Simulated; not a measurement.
## rocksalt-structured NbTe

Method: PBE, scalar-relativistic; collinear spin; PAW, 420 eV, Γ-centred 10×10×5 mesh, 0.05 eV Gaussian smearing; PAW files: the program's generated set soft_2.

```yaml
crystal:
  lattice:
    - [0.00000, 2.87746, 2.87746]
    - [5.75492, 2.87746, 2.87746]
    - [5.75492, 5.75492, 0.00000]
  atoms:
    - { symbol: Nb, position: [0.50000, 0.50000, 0.00000] }
    - { symbol: Te, position: [0.00000, 0.00000, 0.00000] }
    - { symbol: Nb, position: [0.50000, 0.50000, 0.50000] }
    - { symbol: Te, position: [0.00000, 0.00000, 0.50000] }
```

The cell came from substitution into a structure type; no database entry of this phase was matched, which doesn't show that none exists.

Magnetic state: antiferromagnetic, site spin moments Nb 1.20, -1.20 μB.

The geometry was relaxed with PBE and stays fixed; the gap of the first row includes a band path, the others are on their meshes. A negative pressure means that the level wants a smaller cell.

```tsv
level	k-mesh	gap (eV)	P (GPa)	largest spin moment (μB)	rough cost (core-min)
PBE	10×10×5	metal	0.0	1.20	–
r²SCAN	10×10×5, 500 eV	metal	4.3	1.75	1.4
LDA	10×10×5	metal	-8.3	0.55	–
PBE with spin–orbit coupling, moments started along [001]	10×10×5	metal	0.0	0.98	7
```

Task: What do the gap, the largest spin moment and the pressure become under PBEsol (10×10×5)?

Result: Gap zero (metallic), pressure -4.9 GPa, largest spin moment 1.02 μB.

**Reading the ladder.**

To first order a pressure P at this geometry moves the equilibrium volume by ΔV/V ≈ P/B0, with B0 = 75 GPa from PBE's equation of state: r²SCAN 4.26/75.0 = +5.7 %, about 25.2 Å³/atom; PBEsol −4.90/75.0 = −6.5 %, about 22.3 Å³/atom; LDA −8.34/75.0 = −11.1 %, about 21.2 Å³/atom (from 23.82). These are estimates, not relaxations, and those over 6 % overshoot where the cell shrinks, since it stiffens.

The pressures rise from LDA over PBEsol to PBE. The gradient terms favour an uneven density and so weaken the binding; PBEsol's are smaller than PBE's, and LDA has none.

Site moments are integrated over atomic spheres, and over Gaussian weights of 0.5 Å with spin–orbit coupling, which catches less, so rows with and without it don't compare exactly; the coupling itself also lowers spin moments.

The run wasn't fully tested for a lower electronic state.

Levels after the first row that show no cost went on from its state.

Pressures are a third of the stress tensor's trace; costs are rough, on shared cores (Arm Neoverse V2).
